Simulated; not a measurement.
Equation of state of gold, fcc

All numbers below come from DFT, PBE, plane waves (420 eV) with PAW, scalar-relativistic.

The cell is scaled uniformly from the relaxed one, with fractional coordinates and shape fixed. Energies are extrapolated to zero smearing, pressures are those at the given smearing. Magnetic state: spin not included.

```json
{"V (Å³/atom)": "15.798", "E − E₀ (meV/atom)": "152.5", "P (GPa)": "26.22"}
{"V (Å³/atom)": "16.516", "E − E₀ (meV/atom)": "61.4", "P (GPa)": "15.07"}
{"V (Å³/atom)": "17.234", "E − E₀ (meV/atom)": "14.1", "P (GPa)": "6.58"}
{"V (Å³/atom)": "17.953", "E − E₀ (meV/atom)": "0.0", "P (GPa)": "0.13"}
{"V (Å³/atom)": "18.671", "E − E₀ (meV/atom)": "11.0", "P (GPa)": "-4.75"}
{"V (Å³/atom)": "19.389", "E − E₀ (meV/atom)": "41.1", "P (GPa)": "-8.42"}
{"V (Å³/atom)": "20.107", "E − E₀ (meV/atom)": "85.2", "P (GPa)": "-11.14"}
```

Q: Fit a third-order Birch-Murnaghan equation.

A: V₀ = 17.96 Å³/atom, B₀ = 139 GPa, B₀′ = 6.0.

Timing: 7 timed runs behind this (PBE equation of state) took 3.7 to 6.9 s of wall time each (median 4.5 s), on one thread (processor not recorded). The program was a development build.
